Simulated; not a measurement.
Theory: DFT PBE, scalar-relativistic, plane waves, PAW. Settings: cutoff 420 eV, Γ-centred meshes spaced at most about 0.3 Å⁻¹, and about 0.25 Å⁻¹ or finer for metals (2π included), Gaussian smearing. Spin is collinear in cells that carry moments; the others ran without spin or lost their moments.

All energies are static (0 K, no zero-point motion).

Question: Which of these relaxed structures of ScF is the lowest in energy?
1.
(parallel moments up to 0.3 μB)
```
CELL_PARAMETERS angstrom
1.63295 0.94278 8.03392
-1.63295 0.94278 8.03392
0.00000 -1.88557 8.03392
ATOMIC_POSITIONS crystal
Sc 0.61356 0.61356 0.61356
Sc 0.38644 0.38644 0.38644
F 0.89963 0.89963 0.89963
F 0.10037 0.10037 0.10037
```

2.
(no moments)
```
CELL_PARAMETERS angstrom
3.17083 0.00000 0.00000
0.00000 3.17083 0.00000
0.00000 0.00000 5.58924
ATOMIC_POSITIONS crystal
Sc 0.00000 0.50000 0.20884
Sc 0.50000 0.00000 0.79116
F 0.00000 0.50000 0.62769
F 0.50000 0.00000 0.37231
```

3.
(no moments)
```
CELL_PARAMETERS angstrom
3.49533 0.00000 0.00000
0.00000 3.49533 0.00000
0.00000 0.00000 5.19602
ATOMIC_POSITIONS crystal
Sc 0.50000 0.00000 0.72949
Sc 0.00000 0.50000 0.27051
F 0.50000 0.50000 0.00000
F 0.00000 0.00000 0.00000
```

Answer: 1. The next of these, cell 3, lies 25 meV/atom higher. Forms: cell 1 R-3m; cell 3 litharge type, P4/nmm; cell 2 P4/nmm. Counting F atoms around Sc (those within 1.25 times the shortest such distance or 1.15 times the sum of covalent radii, 1.27 where that leaves under three): cell 1 has Sc 3; cell 3 has Sc 4; cell 2 has Sc 5. All come from invented guesses.

The k mesh leaves some 4 meV/atom of noise in the energy of each metallic cell. No dispersion correction is applied, so the spacing and binding between layers, chains or molecules are poorly described (R-3m), and this can change margins and order among such cells. Another magnetic order may lie lower. Cells relaxed within their symmetry can be saddle points. Some candidate types were left out of the draw beforehand, so a known form may be missing.
